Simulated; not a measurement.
What internal relaxation does to the elastic constants of Al₂SbP

The calculation used an electronic-structure code, DFT PBE, scalar-relativistic, plane waves, PAW. Cutoff 420 eV, 12×12×6 k-points (Γ-centred), Gaussian smearing of 0.01 eV. No spin polarisation.

Equilibrium structure at this level:
```xyz
4
Lattice="4.1287 0.0000 0.0000 -2.0644 3.5756 0.0000 0.0000 0.0000 6.8261" Properties=species:S:1:pos:R:3 pbc="T T T"
Al    0.0000    2.3837    0.1752
Al    2.0644    1.1919    3.2565
Sb    2.0644    1.1919    5.9424
P     0.0000    2.3837    2.5716
```

The cell was built by swapping an element in a database structure (itself possibly hypothetical) and relaxing; it need not be the stable form of this composition.

Clamped-ion constants (GPa, Voigt order; atoms follow the strain homogeneously):
```
136.1  30.8  18.9   7.9   0.0   0.0
 30.8 136.1  18.9  -7.9   0.0   0.0
 18.9  18.9 158.4   0.0   0.0   0.0
  7.9  -7.9   0.0  37.8   0.0   0.0
  0.0   0.0   0.0   0.0  37.8   7.9
  0.0   0.0   0.0   0.0   7.9  52.6
```

Question: What are the constants once the atoms relax in each strained cell?

Answer:
C11 = 111.0, C12 = 39.1, C13 = 29.4, C14 = -0.5, C22 = 111.0, C23 = 29.4, C24 = 0.5, C33 = 132.2, C44 = 28.2, C55 = 28.2, C56 = -0.5, C66 = 36.0 GPa; the others vanish.
The Voigt shear modulus goes from 49.8 to 35.5 GPa and the Voigt bulk modulus from 63.1 to 61.1 GPa. Relaxation subtracts ΛᵀK⁻¹Λ/V, with Λ the forces that a strain puts on the atoms and K the zone-centre force constants. At a stable cell this can only lower the diagonal constants, and it acts only for strains that share their symmetry with an optical mode; elsewhere, and where the coupling is weak, the constants hardly move.

Cost: 2 runs of about 18 core-minutes in all, on Intel Xeon 6975P-C (Granite Rapids), Arm Neoverse V2 (shared hosts).